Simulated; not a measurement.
Sb started on a Si site next to a Si vacancy in α-quartz SiO2, 71 atoms, charge 0

All numbers come from an electronic-structure code (PAW, plane waves, no spin–orbit coupling) at the single k point (¼, ¼, ¼) without its symmetry partners. The atoms were relaxed with PBEsol in a fixed cell; other functionals are single points on those atoms unless said otherwise. The valence top and gap of the host come from its small cell on a dense mesh, with the band extrema sought between the mesh points, lined up by the mean potential, PBEsol gap 5.72 eV, HSE06 gap 7.67 eV, r²SCAN gap 6.49 eV.

Relaxed structure:

```cif
data_structure
_symmetry_space_group_name_H-M 'P 1'
_symmetry_Int_Tables_number 1
_cell_length_a 9.9016
_cell_length_b 9.9016
_cell_length_c 10.8859
_cell_angle_alpha 90.000
_cell_angle_beta 90.000
_cell_angle_gamma 120.000
_cell_volume 924.29
loop_
_atom_site_label
_atom_site_type_symbol
_atom_site_fract_x
_atom_site_fract_y
_atom_site_fract_z
_atom_site_occupancy
Si1 Si 0.24091 0.99782 0.16655 1
Si2 Si 0.23813 0.50097 0.16977 1
Si3 Si 0.23614 0.50781 0.66507 1
Si4 Si 0.73561 0.00012 0.16379 1
Si5 Si 0.73633 0.00191 0.66903 1
Si6 Si 0.73197 0.49914 0.16196 1
Si7 Si 0.73860 0.49676 0.66072 1
Si8 Si 0.00449 0.22374 0.33657 1
Si9 Si 0.99997 0.24078 0.83413 1
Si10 Si 0.99373 0.73330 0.32971 1
Si11 Si 0.00405 0.73526 0.82195 1
Si12 Si 0.51224 0.23071 0.32972 1
Si13 Si 0.49177 0.23281 0.82495 1
Si14 Si 0.49206 0.75103 0.33969 1
Si15 Si 0.50109 0.73560 0.83227 1
Si16 Si 0.26831 0.26892 0.00332 1
Si17 Si 0.26208 0.75840 0.99769 1
Si18 Si 0.24975 0.77323 0.50500 1
Si19 Si 0.75721 0.26295 0.99317 1
Si20 Si 0.77342 0.26277 0.49658 1
Si21 Si 0.76873 0.76612 0.99348 1
Si22 Si 0.76025 0.76642 0.50064 1
Sb1 Sb 0.26639 0.23757 0.53241 1
O1 O 0.21842 0.13492 0.10760 1
O2 O 0.23223 0.16996 0.69450 1
O3 O 0.19479 0.61956 0.10010 1
O4 O 0.20691 0.64373 0.61249 1
O5 O 0.70976 0.13381 0.10110 1
O6 O 0.70609 0.13186 0.60402 1
O7 O 0.70880 0.63521 0.10148 1
O8 O 0.70829 0.62952 0.60219 1
O9 O 0.37243 0.06965 0.27490 1
O10 O 0.35807 0.06456 0.76616 1
O11 O 0.36125 0.58887 0.27921 1
O12 O 0.36873 0.57424 0.77097 1
O13 O 0.86706 0.06985 0.27131 1
O14 O 0.86643 0.07728 0.77653 1
O15 O 0.86537 0.57110 0.26698 1
O16 O 0.86827 0.56688 0.76955 1
O17 O 0.45336 0.28831 0.44985 1
O18 O 0.42310 0.29813 0.93057 1
O19 O 0.41598 0.81495 0.44110 1
O20 O 0.42647 0.78687 0.94280 1
O21 O 0.93817 0.28575 0.44627 1
O22 O 0.92135 0.30534 0.93067 1
O23 O 0.91302 0.79399 0.42700 1
O24 O 0.92988 0.79573 0.92915 1
O25 O 0.12400 0.16978 0.39660 1
O26 O 0.12363 0.21322 0.90987 1
O27 O 0.11770 0.69712 0.39745 1
O28 O 0.13724 0.71004 0.88653 1
O29 O 0.65321 0.20739 0.38035 1
O30 O 0.62122 0.19977 0.88952 1
O31 O 0.61755 0.71580 0.40528 1
O32 O 0.63649 0.70715 0.88728 1
O33 O 0.08495 0.35763 0.23273 1
O34 O 0.07739 0.36663 0.72303 1
O35 O 0.07738 0.86650 0.22498 1
O36 O 0.06291 0.85796 0.70403 1
O37 O 0.57140 0.36628 0.22603 1
O38 O 0.57403 0.36370 0.71763 1
O39 O 0.57293 0.87556 0.22844 1
O40 O 0.57268 0.86974 0.72720 1
O41 O 0.30945 0.43188 0.06970 1
O42 O 0.29300 0.44258 0.54847 1
O43 O 0.29632 0.92035 0.06145 1
O44 O 0.24934 0.92880 0.55845 1
O45 O 0.78337 0.42313 0.05370 1
O46 O 0.79863 0.42502 0.55315 1
O47 O 0.79272 0.92465 0.05744 1
O48 O 0.80061 0.92900 0.56655 1
```

Chemical potentials μ are those of reference phases of the elements at zero temperature by the same functional (the usual solids, diamond for C, grey Sn, and the molecules H2, N2, O2, F2, Cl2, Br2 and S8).

```tsv
functional	E(defect) − E(host) − Σ nμ + q·E_VBM (eV)	monopole (eV)	alignment (eV)	formation energy at E_F = VBM (eV)	moment (μB)	wall time, shared host
PBEsol	20.09	0.00	0.00	20.09	3.0	18 s on NVIDIA GB300 (relaxation)
HSE06	21.31	0.00	0.00	21.31	3.0	50 s on NVIDIA GB300
r²SCAN	20.94	0.00	0.00	20.94	3.0	11 s on NVIDIA GB300
```

HSE06 one-electron levels near the gap (the ten most localised at most), from the host's valence top:

```csv
level (eV),spin,filling,atoms sharing it,element of the atom with most weight
0.20,up,1.00,2.0,O
0.34,down,1.00,3.6,O
0.42,up,1.00,2.5,O
0.60,down,1.00,2.2,O
0.80,up,1.00,2.5,O
0.99,down,1.00,2.1,O
3.25,down,0.00,1.6,O
3.56,down,0.00,1.9,O
4.77,down,0.00,3.3,O
5.37,up,0.00,5.0,Sb
```

r²SCAN one-electron levels near the gap (the ten most localised at most), from the host's valence top:

```
level (eV)  spin  filling  atoms sharing it  element of the atom with most weight
      0.07    up     1.00               2.7                                     O
      0.27  down     1.00               4.7                                     O
      0.39    up     1.00               3.0                                     O
      0.45  down     1.00               3.2                                     O
      0.64    up     1.00               2.7                                     O
      1.00  down     1.00               2.7                                     O
      1.68  down     0.00               2.0                                     O
      2.18  down     0.00               2.0                                     O
      3.20  down     0.00               2.8                                     O
      4.00    up     0.00               4.9                                    Sb
```

All elements are taken at their own reference at once; growth conditions shift these energies, within the limits that competing phases set.

One k point and a cell of this size can leave errors of several tenths of an eV in such numbers.

The moment of 3.0 μB and the three empty spin-down levels dominated by oxygen point to three holes in O 2p orbitals around the vacancy. Electron counting agrees: removing Si(IV) leaves four holes, and Sb(V) on the neighbouring Si site fills one. The four short Sb–O bonds and the empty Sb-weighted level, probably Sb 5s–O 2p antibonding, also suit Sb(V) rather than a lone-pair Sb(III).

Two pairs of vacancy oxygens have moved closer than a normal tetrahedral edge, yet remain too far apart for peroxide bonds, which suggests that the holes are partly shared within O–O pairs. The very high formation energy mainly reflects the return of two oxidised silicon atoms to the element while all the oxygen stays behind.

HSE06 puts the lowest empty oxygen level at 3.25 eV and r²SCAN at 1.68 eV, probably because exact exchange separates filled and empty O 2p states more strongly. Silicon vacancies in quartz are known to favour peroxide bridges, so a low-spin structure with such a bond could lie lower; the high-spin state isn't shown to be the ground state.
